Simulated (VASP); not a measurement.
# BAs (Pm-3m) in VASP: reference runs

How does BAs come out in PBE? The cell is run as given and disturbed.

All numbers are computed with VASP 6.6.1; they aren't measurements. Logs are shortened: lines on timing, memory, paths and dates and some standing lists are left out, and cuts for length are marked.

### Step 1. Starting point

The structure is cubic, space group Pm-3m (No. 221). Conventional cell: a = 2.934 Å, b = 2.934 Å, c = 2.934 Å, α = 90.00°, β = 90.00°, γ = 90.00°. Around B (site symmetry m-3m) lie 8 As at 2.54 Å. As (site symmetry m-3m) is surrounded by 8 B at 2.54 Å.

The cell was built by a generator and needn't be a form met in nature.

### Step 2. Single point, PBE

INCAR

```
PREC     = Accurate       # precision mode
ENCUT    = 520            # plane-wave cutoff, eV
EDIFF    = 1E-7           # SCF threshold, eV
ISMEAR   = -1             # smearing method
SIGMA    = 0.05           # smearing width, eV
LREAL    = False          # projectors in reciprocal space
LASPH    = True           # aspherical terms in the spheres
NELM     = 100            # most SCF steps
ALGO     = Normal         # electronic algorithm
ISIF     = 2              # what is computed and relaxed
LWAVE    = False          # write WAVECAR
LCHARG   = True           # write CHGCAR
GGA      = PE             # functional
LELF     = True           # ELF
LVHAR    = True         
NBANDS   = 11             # bands
```

KPOINTS

```
Automatic mesh
0
Gamma
  9 9 9
```

POSCAR

```
BAs
1.0
    2.9343700000      0.0000000000      0.0000000000
    0.0000000000      2.9343700000      0.0000000000
    0.0000000000      0.0000000000      2.9343700000
B As
1 1
Direct
    0.5000000000      0.5000000000      0.5000000000
    0.0000000000      0.0000000000      0.0000000000
```

Potentials or basis: VASP PAW PBE potentials, release 64 (B, As).

On the command line:

```console
$ cat potpaw_PBE.64/B/POTCAR potpaw_PBE.64/As/POTCAR > POTCAR
$ mpirun -np 1 vasp_std > vasp.out
```

OUTCAR:

```text
PREC = Accurate
   ENCUT = 520
   EDIFF = 1E-7
   ISMEAR = -1
   LREAL = False
   LASPH = True
   NELM = 100
   ISIF = 2
   GGA = PE

 ion  position               nearest neighbor table
   1  0.500  0.500  0.500-   2 2.54   2 2.54   2 2.54   2 2.54   2 2.54   2 2.54   2 2.54   2 2.54

   2  0.000  0.000  0.000-   1 2.54   1 2.54   1 2.54   1 2.54   1 2.54   1 2.54   1 2.54   1 2.54

  LATTYP: Found a simple cubic cell.
 ALAT       =     2.9343700000

  Lattice vectors:

 A1 = (   2.9343700000,   0.0000000000,   0.0000000000)
 A2 = (   0.0000000000,   2.9343700000,   0.0000000000)
 A3 = (   0.0000000000,   0.0000000000,   2.9343700000)

Analysis of symmetry for initial positions (statically):
=====================================================================
 Subroutine PRICEL returns:
 Original cell was already a primitive cell.

 Routine SETGRP: Setting up the symmetry group for a
 simple cubic supercell.

 Subroutine GETGRP returns: Found 48 space group operations
 (whereof 48 operations were pure point group operations)
 out of a pool of 48 trial point group operations.

The static configuration has the point symmetry O_h .

Analysis of symmetry for dynamics (positions and initial velocities):
=====================================================================
 Subroutine PRICEL returns:
 Original cell was already a primitive cell.

 Routine SETGRP: Setting up the symmetry group for a
 simple cubic supercell.

 Subroutine GETGRP returns: Found 48 space group operations
 (whereof 48 operations were pure point group operations)
 out of a pool of 48 trial point group operations.

The dynamic configuration has the point symmetry O_h .

 Subroutine INISYM returns: Found 48 space group operations
 (whereof 48 operations are pure point group operations),
 and found     1 'primitive' translations

----------------------------------------------------------------------------------------

                                     Primitive cell

  volume of cell :      25.2665

  direct lattice vectors                    reciprocal lattice vectors
     2.934370000  0.000000000  0.000000000     0.340788653  0.000000000  0.000000000
     0.000000000  2.934370000  0.000000000     0.000000000  0.340788653  0.000000000
     0.000000000  0.000000000  2.934370000     0.000000000  0.000000000  0.340788653

  length of vectors
     2.934370000  2.934370000  2.934370000     0.340788653  0.340788653  0.340788653

[... 81 lines left out ...]
   LREAL  =      F    real-space projection
   EDIFFG = 0.1E-05   stopping-criterion for IOM
   NSW    =      0    number of steps for IOM
   IBRION =     -1    ionic relax: 0-MD 1-quasi-New 2-CG
   NFREE  =      0    steps in history (QN), initial steepest desc. (CG)
   ISIF   =      2    stress and relaxation
   ISYM   =      2    0-nonsym 1-usesym 2-fastsym
   POTIM  = 0.5000    time-step for ionic-motion
   TEBEG  =    0.0;   TEEND  =   0.0 temperature during run
   PSTRESS=    0.0 pullay stress
   NELECT =       8.0000    total number of electrons
   NUPDOWN=      -1.0000    fix difference up-down
   EMIN   =  10.00;   EMAX   =-10.00  energy-range for DOS
   EFERMI =   0.00;   METHOD = LEGACY
   ISMEAR =    -1;   SIGMA  =   0.05  broadening in eV -4-tet -1-fermi 0-gaus
   EFERMI_NEDOS =   21; number of points for ismear=-14 and -15
   IALGO  =     38    algorithm
   IMIX   =      4    mixing-type and parameters
     AMIX     =   0.40;   BMIX     =  1.00
     AMIX_MAG =   1.60;   BMIX_MAG =  1.00
  volume/ion in A,a.u.               =      12.63        85.25
  Fermi-wavevector in a.u.,A,eV,Ry     =   1.115809  2.108574 16.939665  1.245030
  Thomas-Fermi vector in A             =   2.252417
   LORBIT       =      0    0 simple, 1 ext, 2 COOP (PROOUT), +10 PAW based schemes
   GGA     = PE    functional components
   LHFCALC =     F    Hartree Fock is set to
   AEXX    =    0.0000 exact exchange contribution
   IVDW    =     0    specifies the selected vdW correction
   LEPSILON=     F    determine dielectric tensor
   LRPA    =     F    only Hartree local field effects (RPA)
 non-spin polarized calculation
  energy-cutoff  :      520.00
  volume of cell :       25.27
 maximum number of plane-waves:       697
 NGX is ok and might be reduce to    24
   NGX = 11   NGY = 11   NGZ = 11

 number of electron       8.0000000 magnetization

 Free energy of the ion-electron system (eV)
  ---------------------------------------------------
  ext. energy  EPLUGINS =         0.00000000
  ---------------------------------------------------
  free energy    TOTEN  =        -8.34797342 eV

  energy without entropy =       -8.33791360  energy(sigma->0) =       -8.34294351

 E-fermi :   7.0520     XC(G=0): -11.4370

 val. band max:        7.0028068420   @ k =   0.4444   0.4444   0.3333
 cond. band min:       7.0869623048   @ k =   0.4444   0.1111   0.1111
 fundamental gap:      0.0841554628
 Fermi energy:         7.0520483077

 k-point     1 :       0.0000    0.0000    0.0000
  band No.  band energies     occupation
      1      -8.5800      2.00000
      2       6.3282      2.00000
      3       6.3282      2.00000
      4       6.3282      2.00000
      5       6.9304      1.83871
      6      12.8210      0.00000
      7      12.8210      0.00000
      8      16.4908      0.00000
      9      16.4908      0.00000
     10      16.4908      0.00000
     11      26.0509      0.00000
[... 309 lines left out ...]
 k-point    24 :       0.4444    0.3333    0.1111
  band No.  band energies     occupation
      1      -3.9686      2.00000
      2      -0.6496      2.00000
      3       2.3820      2.00000
      4       4.6062      2.00000
      5       9.0974      0.00000
      6      10.4804      0.00000
      7      13.4972      0.00000
      8      13.9549      0.00000
      9      20.2702      0.00000
     10      20.8997      0.00000
     11      22.2143      0.00000

 [... further k-points ...]
[... 5 lines left out ...]
  --------------------------------------------------------------------------------------
  -------------------------------------------------------------------------------------
  Total        0.0793291      0.0793291      0.0793291      0.0000000      0.0000000      0.0000000
  in kB        5.0303564      5.0303564      5.0303564      0.0000000      0.0000000      0.0000000
  external PRESSURE =       5.0303564 kB  Pullay stress =       0.0000000 kB

 VOLUME and BASIS-vectors are now :
 -----------------------------------------------------------------------------
  energy-cutoff  :      520.00
  volume of cell :       25.27
      direct lattice vectors                 reciprocal lattice vectors
     2.934370000  0.000000000  0.000000000     0.340788653  0.000000000  0.000000000
     0.000000000  2.934370000  0.000000000     0.000000000  0.340788653  0.000000000
     0.000000000  0.000000000  2.934370000     0.000000000  0.000000000  0.340788653

 POSITION                                       TOTAL-FORCE (eV/Angst)
 -----------------------------------------------------------------------------------
      1.46718      1.46718      1.46718         0.000000      0.000000      0.000000
      0.00000      0.00000      0.00000         0.000000      0.000000      0.000000
 -----------------------------------------------------------------------------------
    total drift:                                0.000000      0.000000     -0.000000

  FREE ENERGIE OF THE ION-ELECTRON SYSTEM (eV)
  ---------------------------------------------------
  free  energy   TOTEN  =        -8.3479734209 eV

  energy  without entropy=       -8.3379136040  energy(sigma->0) =       -8.34294351
```

Run time: 8.2 s. Hardware: 1 thread of Intel Xeon Platinum 8488C (Sapphire Rapids), shared host; peak memory 0.13 GiB.

Results:

| Property | Result |
| --- | --- |
| Free energy | -8.3480 eV |
| Pressure | 0.5 GPa |
| Band gap on the k mesh | none (metal or under the smearing width) |

Levels at points of the mesh, in eV from the Fermi level:
```tsv
k point	band 1	band 2	band 3	band 4	band 5	band 6	band 7	band 8
(0.00, 0.00, 0.00)	-15.63	-0.72	-0.72	-0.72	-0.12	5.77	5.77	9.44
```

### Step 3. Single point, PBE (atoms moved at random, drawn with an rms of 0.05 Å)

INCAR

```
  PREC = Accurate
  ENCUT = 520
  EDIFF = 1E-7
  ISMEAR = -1
  SIGMA = 0.05
  LREAL = False
  LASPH = True
  NELM = 60
  ALGO = Normal
  ISIF = 2
  LWAVE = False
  LCHARG = False
  GGA = PE
  NBANDS = 11
```

KPOINTS

```
regular mesh
0
Gamma
  9 9 9
```

POSCAR

```
BAs
1.0
    2.9343700000      0.0000000000      0.0000000000
    0.0000000000      2.9343700000      0.0000000000
    0.0000000000      0.0000000000      2.9343700000
B As
1 1
Direct
    0.5042860000      0.5113590000      0.4956150000
    0.0095000000      0.0036760000      0.0201150000
```

Potentials or basis: VASP PAW PBE potentials, release 64 (B, As).

On the command line:

```console
$ cat potpaw_PBE.64/B/POTCAR potpaw_PBE.64/As/POTCAR > POTCAR
$ mpirun -np 1 vasp_std > vasp.out
```

Wall time 40 s (1 thread of Intel Xeon Platinum 8488C (Sapphire Rapids), shared host); peak memory 0.22 GiB.

The run converged. Its results:

```yaml
Free_energy: -8.3501 eV
Pressure: 0.7 GPa
Largest_force: 0.055 eV/Å
Band_gap_on_the_k_mesh: none (metal or under the smearing width)
```

Forces on the atoms (eV/Å):
```
B   -0.010  0.015 -0.052
As   0.010 -0.015  0.052
```

Stress tensor (GPa, compression positive):
```
 0.87 -0.01  0.03
-0.01  0.84 -0.04
 0.03 -0.04  0.32
```

Levels at points of the mesh, in eV from the Fermi level:
```csv
k point,band 2,band 3,band 4,band 5,band 6,band 7
"(0.00, 0.00, 0.00)",-0.73,-0.73,-0.70,-0.11,5.68,5.76
```
